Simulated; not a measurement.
# LaC2 (CaC2 type): zero-pressure volume and bulk modulus with RPBE + D4

The task here is to estimate one member of a computed series from the others.

Program: an electronic-structure code. Level of theory: DFT RPBE + D4, scalar-relativistic, plane waves, PAW. These are calculated values, not measurements.

1 further run of the same task is left out (set aside as unsound or not needed).

## Starting point

The structure is tetragonal, space group I4/mmm (No. 139). The conventional cell has a = 3.937 Å, b = 3.937 Å, c = 6.561 Å, α = 90.00°, β = 90.00°, γ = 90.00°. Around La (site symmetry 4/mmm) lie 10 C at 2.63 to 2.86 Å. C (site symmetry 4mm) has 1 C at 1.29 Å as nearest neighbours.

Coordinates:

```cif
data_structure
_symmetry_space_group_name_H-M 'P 1'
_symmetry_Int_Tables_number 1
_cell_length_a 4.3027
_cell_length_b 4.3027
_cell_length_c 4.3027
_cell_angle_alpha 125.542
_cell_angle_beta 125.542
_cell_angle_gamma 80.641
_cell_volume 50.86
loop_
_atom_site_label
_atom_site_type_symbol
_atom_site_fract_x
_atom_site_fract_y
_atom_site_fract_z
_atom_site_occupancy
La1 La 0.00000 0.00000 0.00000 1
C1 C 0.40134 0.40134 0.00000 1
C2 C 0.59866 0.59866 0.00000 1
```

An earlier run on this cell at PBE gave 0.82 GPa at 16.952 Å³/atom (8×8×8 mesh), metallic.

Set-up of the first run:

The input, input.yaml:

```yaml
crystal:
  lattice:
    - [-1.968652994, 1.968652994, 3.2804901639]
    - [1.968652994, -1.968652994, 3.2804901639]
    - [1.968652994, 1.968652994, -3.2804901639]
  atoms:
    - { symbol: La, position: [0.0, 0.0, 0.0] }
    - { symbol: C, position: [0.4013393262, 0.4013393262, 0.0] }
    - { symbol: C, position: [0.5986606738, 0.5986606738, 0.0] }
basis:
  ecutwfc: 420
  ecutrho_ratio: 4
kpoints:
  mp_grid: { grid: [8, 8, 8] }
hamiltonian:
  xc: rpbe
  dispersion: d4
scf:
  occupations: { method: gaussian, width: 0.05 }
output:
  forces: true
  stress: true
  eigenvalues: true
relax:
  f_tol: 0.02
  max_steps: 40
  cell: { stress_tol: 0.2, fix: [volume] }
```

Launch:

```bash
$ dft run input.yaml --threads 4 --pin off --max-ram 6144MiB --backend cpu --events-out ev --progress --plain --runs-dir out
```

Steps of the session up to this table: At the given cell; Stepping to 16.819 Å³/atom; Stepping to 16.721 Å³/atom; Volume × 0.98 of the new zero; Volume × 1.02 of the new zero; Volume × 0.96 of the new zero; Volume × 1.04 of the new zero.

One of the session's tables, all rows but one given; the rest of the session is left out.

```
volume (Å³/atom)  energy (meV/atom)  pressure (GPa)
          16.052               8.08            4.03
          16.387                  ?               ?
          16.721               0.00            0.01
          17.055               1.79           -1.69
          17.390               6.93           -3.19
```

Estimate the missing values for volume (Å³/atom) = 16.387.

Worked estimate for «energy (meV/atom)». A straight line through the neighbours (16.052, 8.08) and (16.721, 0.00) gives 8.08 + (0.00 − 8.08) × (16.387 − 16.052) / (16.721 − 16.052) = 4.03; a parabola fitted to 3 rows on both sides gives 2.09.

The run gave: energy (meV/atom): 1.95; pressure (GPa): 1.90. In «energy (meV/atom)» the line misses by +2.08 and the parabola by +0.14.

volume (Å³/atom), energy (meV/atom) and a bar:
```
    16.05        8.1 ##############################
    16.39        2.0 #######
    16.72        0.0 
    17.06        1.8 #######
    17.39        6.9 ##########################
```

Time and hardware: 8 of the runs behind this (inputs of 3 atoms) took 3 to 4.1 s of wall time each (median 3.6 s), on 4 threads of Arm Neoverse V2. For example: PBE fixed-volume relaxation, 4.1 s. The hosts were shared, so the times are rough. The program was a development build.
